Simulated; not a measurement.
Computed with an electronic-structure code, DFT PBE, scalar-relativistic, plane waves, PAW. All cells share a 420 eV cutoff and Γ-centred k meshes spaced at most about 0.3 Å⁻¹ (about 0.25 or finer for metals, 2π included). No spin polarisation in the final relaxations.

Temperature and zero-point effects are left out.

Two forms of Si5Te were relaxed alike.

A.

```cif
data_structure
_symmetry_space_group_name_H-M 'P6/mmm'
_symmetry_Int_Tables_number 191
_cell_length_a 5.2230
_cell_length_b 5.2230
_cell_length_c 4.4858
_cell_angle_alpha 90.000
_cell_angle_beta 90.000
_cell_angle_gamma 120.000
_cell_volume 105.98
loop_
_atom_site_label
_atom_site_type_symbol
_atom_site_symmetry_multiplicity
_atom_site_Wyckoff_symbol
_atom_site_fract_x
_atom_site_fract_y
_atom_site_fract_z
_atom_site_occupancy
Si1 Si 3 g 0.50000 0.00000 0.50000 1
Si2 Si 2 c 0.33333 0.66667 0.00000 1
Te1 Te 1 a 0.00000 0.00000 0.00000 1
```

B.

```cif
data_structure
_symmetry_space_group_name_H-M 'F-43m'
_symmetry_Int_Tables_number 216
_cell_length_a 7.4901
_cell_length_b 7.4901
_cell_length_c 7.4901
_cell_angle_alpha 90.000
_cell_angle_beta 90.000
_cell_angle_gamma 90.000
_cell_volume 420.21
loop_
_atom_site_label
_atom_site_type_symbol
_atom_site_symmetry_multiplicity
_atom_site_Wyckoff_symbol
_atom_site_fract_x
_atom_site_fract_y
_atom_site_fract_z
_atom_site_occupancy
Si1 Si 4 d 0.25000 0.25000 0.75000 1
Si2 Si 16 e 0.12419 0.37581 0.12419 1
Te1 Te 4 a 0.00000 0.00000 0.00000 1
```

Task: Which would you expect to be lower, and how large is the difference?

Result: A is lower, by 76 meV/atom. A has the CaCu5 type, space group P6/mmm (No. 191), 17.7 Å³/atom and no gap on its mesh; B has space group F-43m (No. 216), 17.5 Å³/atom and no gap. Counting Si atoms around Te (those within 1.25 times the shortest such distance or 1.15 times the sum of covalent radii, 1.27 where that leaves under three; a plus sign parts nearer from farther groups; the shortest distance is added where it exceeds 1.18 times the sum of covalent radii), A has Te 6+12 from 3.0 Å and B has Te 16 from 3.1 Å. Even the lower one lies +0.59 eV/atom against the reference forms of the elements (uncorrected), so neither is stable at this level. Both come from invented guesses. A third cell relaxed alike, in P-62m, lies 163 meV/atom below the lower of the two.

Spin–orbit coupling, which can matter for Te, is left out. Cells relaxed within their symmetry can be saddle points.

Time and hardware: 3 of the runs behind this (PBE cell relaxation; inputs of 6 atoms) took 1.8 to 5 min of wall time each, on one thread of AMD EPYC (Zen 3). Launch command: `dft run input.yaml --threads 1 --pin off --max-ram 2560MiB --backend cpu --events-out ev --progress --plain --runs-dir out`. The hosts were shared with other jobs. The program was a development build.
